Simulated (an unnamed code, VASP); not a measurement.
# AlAs in VASP and in the unnamed code

```
CELL_PARAMETERS angstrom
0.00000 2.86567 2.82028
2.86567 0.00000 2.82028
2.86567 2.86567 0.00000
ATOMIC_POSITIONS crystal
Al 0.00000 0.00000 0.00000
As 0.25000 0.25000 0.25000
```

Change from the starting cell: strained cell.

Alike in both runs: functional PBEsol; k mesh 8 × 8 × 8; occupations gaussian, width 0.02 eV; no spin polarisation.

The unnamed code relaxed the structure, and its values are those at the end. VASP's run is a single point on that final structure, the one shown.

|  | VASP | unnamed code |
| --- | --- | --- |
| version | VASP 6.6.1 | unnamed code |
| potentials or method | VASP PAW PBE potentials, release 64 (Al, As) | scalar-relativistic, plane waves, PAW |
| plane-wave cutoff (eV) | 520 | 420 |
| valence electrons in the cell | 8 | 18 |

The unnamed code gave:

```
gap on the k mesh at the Fermi level (eV) : 1.27
least direct gap on the mesh (eV)         : 1.75
pressure (GPa)                            : -1.0
```

Estimate VASP's values.

gap on the k mesh at the Fermi level (eV): 1.26; least direct gap on the mesh (eV): 1.76; pressure (GPa): -0.7.

The two sets of potentials don't hold the same shells in valence. The unnamed code warned: «stress_scf_threshold_loose».

Caveats: the PAW data sets were made with another functional, which shifts forces and pressure a little (VASP). A k mesh can miss the band edges.

How long it took:

- unnamed code: 0.72 s of wall time on 4 threads of an Intel Xeon 6975P-C (Granite Rapids), started by `dft run input.yaml --threads 4 --pin off --max-ram 10240MiB --backend cpu --events-out ev --progress --plain --runs-dir out`.

Each run was timed once on a host shared with other jobs, which can slow it. The unnamed code's time covers its whole relaxation. The unnamed code was a development build. These times show the scale of the cost.
